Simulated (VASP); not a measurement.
Input of a VASP 6.6.1 run:

The input INCAR:

```
SYSTEM = SO2
PREC = Accurate
ENCUT = 520
EDIFF = 1E-6
ISMEAR = -1
SIGMA = 0.02
LREAL = Auto
LASPH = .TRUE.
NELM = 100
ALGO = Fast
ISIF = 2
LWAVE = .FALSE.
LCHARG = .FALSE.
GGA = PE
IVDW = 12
NBANDS = 69
```

KPOINTS

```
Automatic mesh
0
G
  1 1 1
  0 0 0
```

File POSCAR:

```
SO2
1.0
    7.6288840000      0.0000000000      0.0000000000
    0.0000000000      7.6288840000      0.0000000000
    0.0000000000      0.0000000000      7.6288840000
S O
6 12
Direct
    0.4703702403      0.0878241169      0.2534971039
    1.0362983629      0.6319010749      0.0004587827
    0.5064961009      1.0507041397      0.7620249567
    1.0022829027      0.0225721088      0.4463562429
    0.3061391417      0.6403164604      0.4406411213
    0.7275244977      0.4603294532      0.5288453724
    0.6240755529      0.0137634810      0.3362483949
    0.4403396355      0.2793986643      0.2264027084
    0.8643334988      0.6548926422      0.0778226540
    1.1351201565      0.7771254616     -0.0575444587
    0.3829262576      1.1858746312      0.7962239300
    0.5088031224      0.8744660425      0.8451825981
    0.8770483337      0.0227031896      0.5934288685
    1.0842739253      0.1693301406      0.3499070113
    0.1106977115      0.6223715028      0.4347949189
    0.3632641419      0.5737798609      0.6123044996
    0.8209326554      0.4443638152      0.6996305095
    0.6933910648      0.6334740442      0.4638030936
```

Potentials or basis: VASP PAW PBE potentials, release 64 (S, O).

The run is started by

```console
$ cat potpaw_PBE.64/S/POTCAR potpaw_PBE.64/O/POTCAR > POTCAR
$ mpirun -np 1 vasp_gam > vasp.out
```

Problem. Predict the largest force.

Solution. 3.783 eV/Å.

Problem. Predict the pressure.

Solution. -1.1 GPa.

Problem. Estimate the dispersion energy per atom.

Solution. -0.074 eV.

Problem. Estimate the band gap on the k mesh.

Solution. 2.19 eV, direct.

Forces in eV/Å, atoms in the order of the input:
```
S   -1.369  1.573 -0.887
S   -1.255 -2.379  0.672
S    2.010 -2.801 -0.426
S    0.029 -0.997 -0.037
S   -2.750 -1.389  2.196
S    1.298 -0.601  2.100
O    0.198  0.614 -0.059
O    1.042 -2.030  0.620
O    0.105  0.290 -0.057
O    0.990  2.077 -0.633
O   -1.453  0.749  0.825
O   -0.477  2.084 -0.335
O    1.245  1.168 -1.017
O   -1.209 -0.130  1.321
O    1.743  0.634 -1.280
O    0.753  0.410 -0.901
O   -0.951  0.082 -1.680
O    0.049  0.646 -0.423
```

As with any semilocal functional, this PBE gap is likely too small.

Cost: the PBE+D3(BJ) single point behind this (18 atoms in its input) needed 53 s on one MPI rank of Intel Xeon Platinum 8488C (Sapphire Rapids). The host was shared, so the time is rough.
